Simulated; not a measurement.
**Energy, volume and coordination in Hf₄Te**

Level of theory: DFT PBE, scalar-relativistic, plane waves, PAW. All cells share a 420 eV cutoff and Γ-centred k meshes spaced at most about 0.3 Å⁻¹ (about 0.25 or finer for metals, 2π included). No spin polarisation.

Temperature and zero-point effects are left out. Rows are sorted by volume; energies count from the lowest form computed. Coordination counts Hf atoms around Te (those within 1.25 times the shortest such distance or 1.15 times the sum of covalent radii, 1.27 where that leaves under three). The table shows 5 of 11 forms computed.

```tsv
row	form	source	atoms	coordination	V (Å³/atom)	gap on mesh (eV)	ΔE (meV/atom)
1	P6_3/mmc	invented	10	Te 6	23.2	0	55
2	P-3m1	invented	5	Te 6	23.3	0	?
3	P4/nmm	invented	10	Te 5	24.3	0	0
4	Im-3m	invented	5	Te 8	26.9	0	898
5	P6/mmm	invented	5	Te 2	33.9	0	707
```

The cell of row 2:

```cif
data_structure
_symmetry_space_group_name_H-M 'P 1'
_symmetry_Int_Tables_number 1
_cell_length_a 3.4162
_cell_length_b 3.4162
_cell_length_c 11.5504
_cell_angle_alpha 90.000
_cell_angle_beta 90.000
_cell_angle_gamma 120.000
_cell_volume 116.74
loop_
_atom_site_label
_atom_site_type_symbol
_atom_site_fract_x
_atom_site_fract_y
_atom_site_fract_z
_atom_site_occupancy
Hf1 Hf 0.66667 0.33333 0.81034 1
Hf2 Hf 0.33333 0.66667 0.18966 1
Hf3 Hf 0.66667 0.33333 0.39192 1
Hf4 Hf 0.33333 0.66667 0.60808 1
Te1 Te 0.00000 0.00000 0.00000 1
```

Task: How far above the lowest form does the open row lie?

Result: 113 meV/atom, which puts it above row 1 and below row 5. Counting Hf atoms around Te, row 2 has Te 6 and the lowest form (row 3) has Te 5.

An observed structure of this formula, if there is one, may be missing.

Spin–orbit coupling, which can matter for Hf and Te, is left out. Cells relaxed within their symmetry can be saddle points. Some candidate types were left out of the draw beforehand, so a known form may be missing.
